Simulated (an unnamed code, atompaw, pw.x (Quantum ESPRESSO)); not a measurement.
Equation-of-state test of one PAW (atompaw) potential (Zn (Z = 30))

| Quantity | Value |
| --- | --- |
| Element | zinc |
| Generator | atompaw 4.2.0.5 |
| Type | PAW |
| Functional | PBE |
| Relativity | scalar-relativistic |
| Frozen core | [Ar] |
| Valence charge | 12 |
| Reference configuration | 3d10 4s2 4p0 |
| Partial waves | 4s (bound): rc 2.65 bohr; 4s channel at -0.05 Ry: rc 2.80 bohr; 4p (bound, empty): rc 2.80 bohr; 4p channel at 3.55 Ry: rc 1.60 bohr; 3d (bound): rc 1.40 bohr; 3d channel at 2.2 Ry: rc 1.40 bohr |
| Local potential | troulliermartins scheme with l = 3 at 0 Ry, radius 2.40 bohr |
| Core correction | smooth core density matched at 1.60 bohr |
| Augmentation charge | sinc compensation charge, radius 2.75 bohr; PAW radius 2.80 bohr; waves and projectors: custom polynom vanderbiltortho |

Atomic tests: cutoffs needed: 80 Ry and 140 Ry (the cutoffs (Ry, on a coarse ladder) from which the occupation-weighted sum of valence levels, in a spherical-Bessel basis at the reference potential, stays within 10 and 1 mRy of its value at 400 Ry); ghost test: no extra level below or beside the all-electron valence levels (s, p, d, f tested) (spherical-Bessel basis up to 400 Ry, 20 bohr box); lowest eigenvalue of the overlap operator: 0.24 (s channel).

Crystal test: bcc Zn in pw.x 7.5, no spin, 15³ k-points, Fermi–Dirac smearing 0.01 Ry, cutoffs 170/900 Ry. The reference is all-electron LAPW (unnamed code) with the same functional, mesh and smearing; V0 and B0 come from Birch–Murnaghan fits to the pressures at five volumes. Errors are pseudo minus all-electron; Δ is the rms difference of the E(V) curves that follow from these fits, minima aligned, over ±6 % about the mean V0. Mesh and smearing are coarse, so the numbers serve the comparison and aren't converged zero-temperature values; the lattice is a test structure that the element need not adopt.

| V (Å³/atom) | P all-electron (GPa) | P pseudo (GPa) |
| --- | --- | --- |
| 14.468 | 4.67 | 4.38 |
| 14.848 | 2.51 | 2.46 |
| 15.229 | 0.67 | 0.81 |
| 15.610 | -0.89 | -0.61 |
| 15.990 | -2.22 | -1.81 |

All-electron: a0 = 3.134 Å (V0 = 15.39 Å³/atom), B0 = 64.0 GPa.

Pseudopotential: mean pressure error (GPa): +0.10; a0 (Å): 3.137; a0 error (%): +0.12; B0 error (%): -11.5; Δ (meV/atom): 0.8. The largest radius (2.80 bohr) exceeds half the bond length (2.56 bohr), so the spheres overlap, which is one possible source of error among others. This is a poor potential for the solid. The logarithmic derivative shows an extra or strongly shifted pseudo pole above the reference energy (s near 1.52 Ry).

Problem. At the middle volume, how do free energy and pressure move when the wave cutoff is lowered (ecutrho held at 900 Ry)?

Solution.

```csv
cutoff (Ry),shift of F (meV/atom),shift of P (GPa)
76,+121.5,-6.77
102,+21.1,+0.05
136,+2.4,-0.26
```

The run at the middle volume (120 k-points, 8 iterations) took about 1.7 min on one core of a shared host (Intel(R) Xeon(R) Platinum 8375C CPU @ 2.90GHz, 64 threads, 496 GiB, load 31).
